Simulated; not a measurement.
Two states of Cs₂NiRhBr₆

```yaml
crystal:
  lattice:
    - [7.20680, -0.01413, 0.07375]
    - [-3.61564, 6.54920, 0.15046]
    - [0.06155, 0.18055, 6.06613]
  atoms:
    - { symbol: Cs, position: [0.33075, 0.67039, 0.73415] }
    - { symbol: Cs, position: [0.67915, 0.34764, 0.24819] }
    - { symbol: Rh, position: [0.99906, 0.99778, 0.99821] }
    - { symbol: Ni, position: [0.99827, 0.01474, 0.48505] }
    - { symbol: Br, position: [0.16311, 0.33361, 0.23826] }
    - { symbol: Br, position: [0.82131, 0.14559, 0.74581] }
    - { symbol: Br, position: [0.66865, 0.83141, 0.25357] }
    - { symbol: Br, position: [0.85359, 0.68869, 0.74340] }
    - { symbol: Br, position: [0.16674, 0.84956, 0.25710] }
    - { symbol: Br, position: [0.31060, 0.17248, 0.75430] }
```

Level: PBE, with U_eff = 6.66 eV on Ni d, U_eff = 2.77 eV on Rh d (atomic projectors); 420 eV; 3×3×3 Γ-centred mesh; tetrahedron occupations; fixed geometry. The cell carries a charge of -1 e on a uniform background.

State A: Rh3 up, Ni4 down (collinear spin). State B: Rh3 up, Ni4 up (collinear spin).

**Question.** Compare the two self-consistent states.

**Answer.** State A is lower by 4.3 meV an atom at zero smearing.

```
state  free energy (meV/atom)  largest moment in a small sphere (μB)  net moment (μB/cell)  gap on mesh (eV)  pressure (GPa)  largest force (eV/Å)
    A                     0.0                                   0.96                  0.00              0.48             n/a                  1.27
    B                     4.3                                   0.94                  2.00              0.24             n/a                  1.23
```

Origin: a cell with a point defect, so it need not be a known compound. Caveats: empty levels are not fully converged; an odd or shifted mesh can miss the band edges, so this level's true gap may be smaller; charged cell with a uniform background; gaps of Fe, Co and Ni magnets come out low on these datasets; forces and stress under tetrahedra may miss the slope of the energy.

Timing: of two timed runs behind this (inputs of 10 atoms), the shorter took 74 s of wall time and the longer 89 s, on 2 threads (processor not recorded). The program was a development build.
